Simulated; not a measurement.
Method: DFT PBE, scalar-relativistic, plane waves, PAW. All cells share a 420 eV cutoff and Γ-centred k meshes spaced about 0.3 Å⁻¹ or finer (0.25 for metals, 2π included). No spin polarisation.

All energies are static (0 K, no zero-point motion).

Compare these two cells of Mg₇Se, each relaxed at this level.

A.

```
Mg Se
1.0
     6.38007    0.00000    0.00000
     0.00000    6.38007    0.00000
     0.00000    0.00000    4.62987
Mg Se
7 1
Direct
  0.26204 0.26204 0.08501
  0.73796 0.73796 0.08501
  0.73796 0.26204 0.08501
  0.26204 0.73796 0.08501
  0.50000 0.00000 0.58789
  0.00000 0.50000 0.58789
  0.50000 0.50000 0.59230
  0.00000 0.00000 0.78640
```

B.

```
Mg Se
1.0
     3.50383    0.00000    0.00000
    -1.75192    3.03441    0.00000
     0.00000    0.00000   18.22005
Mg Se
7 1
Direct
  0.33333 0.66667 0.36372
  0.00000 0.00000 0.50000
  0.66667 0.33333 0.63628
  0.66667 0.33333 0.90626
  0.00000 0.00000 0.77107
  0.33333 0.66667 0.09374
  0.00000 0.00000 0.22893
  0.00000 0.00000 0.00000
```

Question: Which form is favoured at zero pressure, and by what margin per atom?

Answer: B is lower, by 13 meV/atom. A has space group P4mm (No. 99), 23.6 Å³/atom and no gap on its mesh; B has space group P-3m1 (No. 164), 24.2 Å³/atom and no gap. Counting Mg atoms around Se (those within 1.25 times the shortest such distance or 1.15 times the sum of covalent radii; a plus sign parts nearer from farther groups), A has Se 4+4 and B has Se 6. Both come from trial cells of a structure search, whose lowest cell (Fm-3m, 22.3 Å³/atom) lies 14 meV/atom below the lower of the two.

For metals, differences of a few meV/atom aren't resolved. With atoms moved at random, B ended within 5 meV/atom of its own energy, in a cell of lower symmetry. With atoms moved at random, A came back. Some types were kept out of the candidates beforehand, so the set may lack a known form.

Run times: 3 of the runs behind this (PBE cell relaxation; inputs of 8 atoms) took 11 to 95 s of wall time each, on one thread of Intel Xeon 6975P-C (Granite Rapids). Launch command: `dft run input.yaml --threads 1 --pin off --max-ram 2560MiB --backend cpu --events-out ev --progress --plain --runs-dir out`. The hosts were shared, and the program was a development build.
